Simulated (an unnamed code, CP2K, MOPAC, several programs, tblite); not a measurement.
Many methods on one cell: BaCd2Sb2 (CaAl2Si2 type)

BaCd2Sb2, CaAl2Si2 type, relaxed with r2SCAN in the unnamed code, was computed with several methods. It is trigonal, P-3m1 (No. 164); conventional cell a = 4.820 Å, c = 8.146 Å, 32.77 Å³ an atom. Around Ba lie 6 Sb at 3.52 Å; around Cd lie 4 Sb at 2.91–2.99 Å; around Sb lie 4 Cd at 2.91–2.99 Å and 3 Ba at 3.52 Å. Note: simulated data, non-magnetic, for a generated structure that need not be the stable one.

```
Ba Cd Sb
1.0
     4.81950    0.00000    0.00000
    -2.40975    4.17381    0.00000
     0.00000    0.00000    8.14611
Ba Cd Sb
1 2 2
Cartesian
  0.0000 0.0000 0.0000
  0.0000 2.7825 5.1427
  2.4098 1.3913 3.0034
  0.0000 2.7825 2.1519
  2.4098 1.3913 5.9942
```

Gaps and times are for a single point on this cell; volume and bulk modulus come from each method's own relaxation or energy curve at fixed shape, which is too stiff where a cell has free coordinates or axes. Times are rough, from shared hosts (Arm Neoverse V2), and each method has its own mesh and cell size. A double dagger marks a value from a curve with shape and coordinates held. PM6 (MOPAC) and PM7 (MOPAC): levels, charges or heat of formation failed a check of plausibility, so no values are given. A star marks a curve whose lowest point is an end point. PM6 (MOPAC), PM7 (MOPAC), GFN2-xTB (tblite) treat a cluster of cells at its zone centre, which samples few k points: where these miss a band edge, the gap comes out too large for that reason alone. Gaps from k meshes are read at a limited set of points (mesh, symmetry points, PBE's band edges), so each method's own least gap may be somewhat smaller. xTB and the PM methods were fitted mostly to molecules, and can miss a solid's gap by electronvolts. Minimal bases can be far off for gaps. d marks a direct gap, i an indirect one (no mark: not told apart), a dash a value that wasn't computed or didn't pass its checks.

| method | kind | gap (eV) | own volume (Å³/atom) | bulk modulus (GPa) | atoms computed | processor time |
| --- | --- | --- | --- | --- | --- | --- |
| PM6 (MOPAC) | semi-empirical | – | – | – | 20 | – |
| GFN2-xTB (tblite) | tight binding | 2.64 | – | – | 20 | – |
| PM7 (MOPAC) | semi-empirical | – | – | – | 20 | – |
| light PBE (260 eV, its own mesh) | light plane-wave | overlap 0.15 | – | – | 5 | 2.4 s |
| PBE | semilocal | overlap 0.11 | 33.33 | 38‡ | 5 | 11 s |
| PBE/SZV (CP2K) | small basis | 0.27 i | 35.91*‡ | – | 5 | – |
| r2SCAN | semilocal | 0.22 i | 32.77 | 43‡ | 5 | 23 s |
| PBE/DZVP (CP2K) | small basis | overlap 0.13 | 34.20‡ | 36‡ | 5 | – |

Against r2SCAN (0.22 eV) and with closed or daggered gaps left aside, the nearest gap at the points sampled is that of PBE/SZV (CP2K) (+0.05 eV) and the farthest that of GFN2-xTB (tblite) (+2.42 eV). r2SCAN is only a yardstick of convenience: semilocal gaps usually lie below measured ones, which GLLB-SC and hybrids aim to mend.

Volumes against r2SCAN's: PBE +1.7 %.

Runs without a result: GFN1-xTB (tblite) (single point).

With PBE the bands overlap or touch, or nearly. Semilocal functionals can close a real gap, so this doesn't show a metal; small gaps of other methods may in turn close between the points read or with spin-orbit coupling, and the solid may be a semimetal.

No spin-orbit coupling is included; it can move band edges with weight on the heavy atoms by tenths of an eV.
